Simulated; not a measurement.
## Structure relaxation of NiGe3F3

Method: DFT PBE, scalar-relativistic, plane waves, PAW. Cutoff 420 eV, Γ-centred k mesh, Gaussian smearing, no spin polarisation in the final step.

This is the end of a relaxation of cell and atoms.

```
CELL_PARAMETERS angstrom
4.73097 0.00000 0.00000
0.00000 4.73097 0.00000
0.00000 0.00000 4.73097
ATOMIC_POSITIONS crystal
Ni 0.00000 0.00000 0.00000
Ge 0.50000 0.00000 0.00000
Ge 0.00000 0.50000 0.00000
Ge 0.00000 0.00000 0.50000
F 0.00000 0.50000 0.50000
F 0.50000 0.00000 0.50000
F 0.50000 0.50000 0.00000
```

Energies over the elements count from the elements' standard structures at the same level (F₂ as a molecule), with no empirical corrections.

(1) What space group does it have?

(2) What is its formation energy per atom?

(3) Is it a metal?

Results:

(1) Pm-3m (No. 221). Conventional cell: a = 4.731 Å. Ni is coordinated by 6 Ge at 2.37 Å; around Ge lie 2 Ni at 2.37 Å and 4 F at 2.37 Å; F has 4 Ge at 2.37 Å.

(2) -1.24 eV/atom.

(3) Yes, bands cross the Fermi level on the 8×8×8 mesh.

The final run used a 8×8×8 mesh on its 7-atom cell and 0.10 eV smearing. The k mesh leaves about 4 meV/atom of noise in metals. The cell came from a trial start, so NiGe3F3 may not exist in this structure.

Cost: 3 runs of about 1.3 core-minutes in all, on Arm Neoverse V1 (shared hosts).